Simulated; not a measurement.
**Forms of Be3Se4: one energy to predict**

Theory: DFT PBE, scalar-relativistic, plane waves, PAW. All cells share a 420 eV cutoff and Γ-centred k meshes spaced about 0.3 Å⁻¹ or finer (0.25 for metals, 2π included). No spin polarisation.

These are static total energies at zero pressure. Rows are sorted by volume; energies count from the lowest form computed. Coordination counts Se atoms around Be (those within 1.25 times the shortest such distance or 1.15 times the sum of covalent radii).

| row | form | source | atoms | coordination | V (Å³/atom) | gap on mesh (eV) | ΔE (meV/atom) |
| --- | --- | --- | --- | --- | --- | --- | --- |
| 1 | P-43m | invented | 7 | Be 4 | 19.1 | 0 | 68 |
| 2 | I-42m | invented | 7 | Be 4 | 19.3 | 0 | 61 |
| 3 | P-4m2 | invented | 7 | Be 4 | 20.0 | 0 | 56 |
| 4 | P6_3/m | invented | 14 | Be 4 | 21.3 | 0 | ? |
| 5 | Pmn2_1 | invented | 14 | Be 4 | 21.8 | 1.13 | 0 |

The cell of row 4:

Space group P6_3/m (No. 176). a = 9.733 Å, b = 9.733 Å, c = 3.631 Å, α = 90.00°, β = 90.00°, γ = 120.00°
```tsv
atom	site	symmetry	x	y	z
Be	6h	m..	0.4025	0.1800	0.7500
Se	2c	-6..	0.6667	0.3333	0.7500
Se	6h	m..	0.3077	0.3448	0.7500
```

Question: Estimate the missing energy, and say where the row ranks.

Answer: 114 meV/atom, which puts it above row 1, the highest in the table. Counting Se atoms around Be, row 4 and the lowest form (row 5) both have Be 4. The lowest form (row 5) holds Se–Se pairs (shortest 2.46 Å); in row 4 the shortest Se–Se distance is 3.52 Å.

An observed structure of this formula, if there is one, may be missing.

No dispersion correction is applied, so the spacing and binding between layers, chains or molecules are poorly described (P-4m2), and this can change margins and order among such cells. Kohn–Sham gaps at this level usually fall short of measured ones. Cells relaxed within their symmetry can be saddle points. Some candidate types were left out of the draw beforehand, so a known form may be missing.

The ordering follows electron count more than beryllium coordination, which is fourfold throughout. Three Be²⁺ ions supply two electrons too few to make all four selenium atoms Se²⁻. In row 5 a Se–Se pair makes up the shortfall: the pair's σ* level is pushed up and left empty, giving a charge-balanced selenide–diselenide with a gap of 1.13 eV. At 2.46 Å the contact is somewhat long for a single bond, but the gap supports this assignment.

Row 4 has no such pair, so the missing electrons leave holes in a band of mainly Se 4p character, consistent with its zero gap. The gapless rows 1–3 probably share this deficiency, so it alone cannot explain why row 4 lies above them. A likely further cost is its flat selenium environment: the 2c site is trigonal planar by symmetry, whereas selenium usually favours pyramidal or tetrahedral bonding. The ranking doesn't show that even row 5 would resist decomposition into BeSe and elemental selenium.

Wall-clock times, where recorded: PBE cell relaxation (10 runs, 7 to 14 atoms), 4.7 s to 2.6 min each on one thread; PBE phonon run, 9.1 min on 3 threads. They ran on Intel Xeon 6975P-C (Granite Rapids). Launch command of the longest: `dft run input.yaml --threads 3 --pin off --max-ram 7680MiB --backend cpu --events-out ev --progress --plain --runs-dir out`. The times give a sense of scale, and aren't a controlled comparison. The hosts were shared, and the program was a development build.
